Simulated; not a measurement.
All numbers below come from DFT PBE, scalar-relativistic, plane waves, PAW. All cells share a 420 eV cutoff and Γ-centred k meshes spaced at most about 0.3 Å⁻¹ (about 0.25 or finer for metals, 2π included). No spin polarisation.

Each guess is relaxed in cell and atoms at zero pressure, on a coarse mesh first where it starts far from rest and then on a converged one. The steps can't lower the symmetry of the start, but it can rise. Energies are static (0 K, no zero-point motion).

Two unrelaxed guesses for SnS5:

A.

```
Sn S
1.0
     4.17810    0.00000    0.00000
    -2.08905    3.61834    0.00000
     0.00000    0.00000   11.06518
Sn S
1 5
Direct
  0.00000 0.00000 0.50000
  0.33333 0.66667 0.82713
  0.33333 0.66667 0.17287
  0.66667 0.33333 0.17287
  0.66667 0.33333 0.82713
  0.00000 0.00000 0.00000
```

B.

```
Sn S
1.0
     4.87019    0.00000    0.00000
    -2.43509    4.21770    0.00000
     0.00000    0.00000    7.78739
Sn S
1 5
Direct
  0.00000 0.00000 0.00000
  0.50000 0.00000 0.00000
  0.00000 0.50000 0.00000
  0.50000 0.50000 0.00000
  0.33333 0.66667 0.50000
  0.66667 0.33333 0.50000
```

Question: Where do they end, and which end is lower?

Answer: A ends lower, by 0.33 eV/atom. A: P6/mmm at 27.9 Å³/atom → P6/mmm at 19.0 Å³/atom; B: P6/mmm at 26.7 Å³/atom → P6/mmm at 33.7 Å³/atom. Counting S atoms around Sn (those within 1.25 times the shortest such distance or 1.15 times the sum of covalent radii; a plus sign parts nearer from farther groups; the shortest distance is added where it is long for a bond), the end of A has Sn 12+2 from 3.1 Å and the end of B has Sn 6. End of A. Conventional cell: a = 4.372 Å, c = 6.875 Å. Around Sn lie 12 S at 3.10 Å and 2 S at 3.44 Å; around S on a site of symmetry 3m lie 3 S at 2.52 Å, 3 S at 3.01 Å and 3 Sn at 3.10 Å; around S on a site of symmetry 6/mmm lie 12 S at 3.01 Å and 2 Sn at 3.44 Å (long contacts). End of B. Conventional cell: a = 5.213 Å, c = 8.585 Å. Sn is surrounded by 6 S at 2.61 Å; S on a site of symmetry mmm is surrounded by 2 Sn at 2.61 Å and 4 S at 2.61 Å; S on a site of symmetry -6m2 is surrounded by 3 S at 3.01 Å (long contacts).

Ends held by symmetry can be saddle points. Neither end is the lowest form computed: that has space group P-6m2 (No. 187) and lies 0.31 eV/atom below the better end. Even the lowest of the cells shown lies +0.72 eV/atom against the elements. No dispersion correction is applied, so the spacing and binding between layers, chains or molecules are poorly described (P6/mmm at 19.0 Å³/atom, P6/mmm at 33.7 Å³/atom), and this can change margins and order among such cells. Some types were kept out of the candidates beforehand, so the set may lack a known form.
